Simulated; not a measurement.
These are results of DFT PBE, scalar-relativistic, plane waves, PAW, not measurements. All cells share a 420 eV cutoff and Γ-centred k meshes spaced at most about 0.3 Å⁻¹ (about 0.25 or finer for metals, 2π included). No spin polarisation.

All energies are static (0 K, no zero-point motion).

Two relaxed structures of GaSe3:

A.

Space group I4/mcm (No. 140). a = 7.744 Å, b = 7.744 Å, c = 6.128 Å, α = 90.00°, β = 90.00°, γ = 90.00°
```csv
atom,site,symmetry,x,y,z
Ga,4b,-42m,0.0000,0.5000,0.7500
Se,4a,422,0.0000,0.0000,0.2500
Se,8h,m.2m,0.1755,0.6755,0.0000
```

B.

Space group P6_3/mmc (No. 194). a = 7.563 Å, b = 7.563 Å, c = 3.582 Å, α = 90.00°, β = 90.00°, γ = 120.00°
```tsv
atom	site	symmetry	x	y	z
Ga	2d	-6m2	0.6667	0.3333	0.2500
Se	6h	mm2	0.3647	0.1824	0.7500
```

Task: Which would you expect to be lower, and how large is the difference?

Result: A is lower, by 72 meV/atom. A has space group I4/mcm (No. 140), 23.0 Å³/atom and no gap on its mesh; B has space group P6_3/mmc (No. 194), 22.2 Å³/atom and no gap. Counting Se atoms around Ga (those within 1.25 times the shortest such distance or 1.15 times the sum of covalent radii, 1.27 where that leaves under three), A has Ga 4 and B has Ga 6. Both come from invented guesses. The lowest form computed isn't among them: it has space group Im-3m (No. 229), 22.1 Å³/atom and lies 80 meV/atom below the best shown.

Weakly bound directions are ill-defined at this level, which has no dispersion term (I4/mcm), and this can change margins and order among such cells. Cells relaxed within their symmetry can be saddle points. Some types were kept out of the candidates beforehand, so the set may lack a known form.
